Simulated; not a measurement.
This Zr2Cl structure is the end of a relaxation. The cell was found from a proposed guess, not taken from experiment.

Computed with DFT PBE, scalar-relativistic, plane waves, PAW. Cutoff 420 eV, Γ-centred mesh, Gaussian smearing, no spin polarisation.

```
Zr Cl
1.0
     3.30557    0.00000    0.00000
    -1.65279    2.86271    0.00000
     0.00000    0.00000   13.00053
Zr Cl
4 2
Direct
  0.33333 0.66667 0.40371
  0.33333 0.66667 0.09629
  0.66667 0.33333 0.90371
  0.66667 0.33333 0.59629
  0.00000 0.00000 0.25000
  0.00000 0.00000 0.75000
```

Energies over the elements count from the elements' standard structures at the same level (Cl₂ as a molecule), with no fitted energy shifts.

Task: What space group does it have?

Result: P6_3/mmc (No. 194). Conventional cell: a = 3.306 Å, c = 13.001 Å. Zr has 3 Cl at 2.76 Å and 9 Zr at 3.15–3.31 Å; Cl is surrounded by 6 Zr at 2.76 Å and 6 Cl at 3.31 Å.

Task: What is its formation energy per atom?

Result: −0.58 eV/atom.

Task: Is it a metal?

Result: Yes, bands cross the Fermi level on the 12×12×4 mesh.

The last run used a 12×12×4 mesh (in the run's order of axes) for its 6-atom cell and Gaussian smearing of 0.10 eV. Symmetry constrained the relaxation, so the result can be a saddle point. Another cell of the same search, in R-3m, lies 258 meV/atom lower, so this cell isn't the stable form at this level.

Wall times with 6 atoms in the input, where recorded: PBE single point, 32 s; PBE cell relaxation (3 runs), 57 s to 16 min each. They ran on one thread of Intel Xeon at 2.5 GHz (Skylake/Cascade Lake). Launch command: `dft run input.yaml --threads 1 --pin off --max-ram 2560MiB --backend cpu --events-out ev --progress --plain --runs-dir out`. Each time covers all that its run computed. The hosts were shared, and the program was a development build.
